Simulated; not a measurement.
Li3ClO built on the antiperovskite prototype, relaxed with r2SCAN in a PAW code: space group Pm-3m (No. 221), cubic; conventional cell a = 3.849 Å, 11.40 Å³ an atom. Around Cl lie 12 Li at 2.72 Å; around O lie 6 Li at 1.92 Å; around Li lie 2 O at 1.92 Å and 4 Cl at 2.72 Å. The primitive cell holds 5 atoms in 57.02 Å³. These are computed values for a spin-unpolarised cell that may be hypothetical; none is a measurement.

Computed values: PBE gives a gap of 4.89 eV and PBE0 (25 % exact exchange) 7.16 eV; one over PBE's mean ε∞ is 0.315. HSE06 (4×4×4) gives a least gap of 6.43 eV, direct. r2SCAN's ε∞ is 2.98. PBEsol's static dielectric constant, on its own cell and averaged over directions, is 15.3.

Q: What is the density?

A: The cell holds 1 Cl, 1 O, 3 Li: M = 1×35.450 + 1×15.999 + 3×6.940 = 72.27 u in V = 57.02 Å³. ρ = 1.66054 × M/V = 1.66054 × 72.27/57.02 = 2.105 g/cm³, for the static r2SCAN lattice.

Q: Taking the gap as linear in the share of unscreened exchange, estimate the gap of the hybrid whose share is 1/ε∞.

A: The slope is (7.16 − 4.89)/0.25 = 9.08 eV per unit share, so E_g ≈ 4.89 + 9.08 × 0.315 = 7.75 eV. The run with that share gives 7.77 eV (4×4×4 mesh), +0.02 eV from the straight line.

Q: At what wavelength does absorption set in by HSE06, excitons left aside?

A: λ = 1239.84 eV nm/E: 193 nm for the least gap. That lies in the ultraviolet, so by this gap the crystal is transparent to visible light.

Q: What refractive index and reflectivity at normal incidence follow, below the gap and above the phonons?

A: n = √2.98 = 1.726; R = ((n − 1)/(n + 1))² = (0.726/2.726)² = 7.1 % a face.

Q: As a gate dielectric 4 nm thick, what equivalent oxide thickness and capacitance would it have, with 3.9 for amorphous SiO₂?

A: EOT = t × 3.9/κ = 4 × 3.9/15.3 = 1.02 nm; C/A = ε₀κ/t = 8.854 × 15.3/4 = 33.9 fF/µm². This takes the ideal crystal's mean κ, without interface layers.

The meshes of the hybrids are coarse, so their gaps aren't converged to the digits shown.

Cost: 11 timed runs behind this needed 0.65 to 19 s of wall time each (median 7.3 s), on 4 threads of Intel Xeon Platinum 8259CL (Skylake/Cascade Lake). For example: PBE band structure (5 atoms), 0.91 s; PBEsol relaxation (5 atoms), 2.1 s; PBE relaxation (5 atoms), 4.2 s; PBE0 single point (5 atoms), 16 s; HSE06 single point (5 atoms), 16 s; PBEsol phonon run, 17 s. Launch command: `dft run input.yaml --threads 4 --pin off --max-ram 7372MiB --backend cpu --events-out ev --progress --plain --runs-dir out`. The times give a sense of scale, and aren't a controlled comparison. The hosts were shared, and the program was a development build.
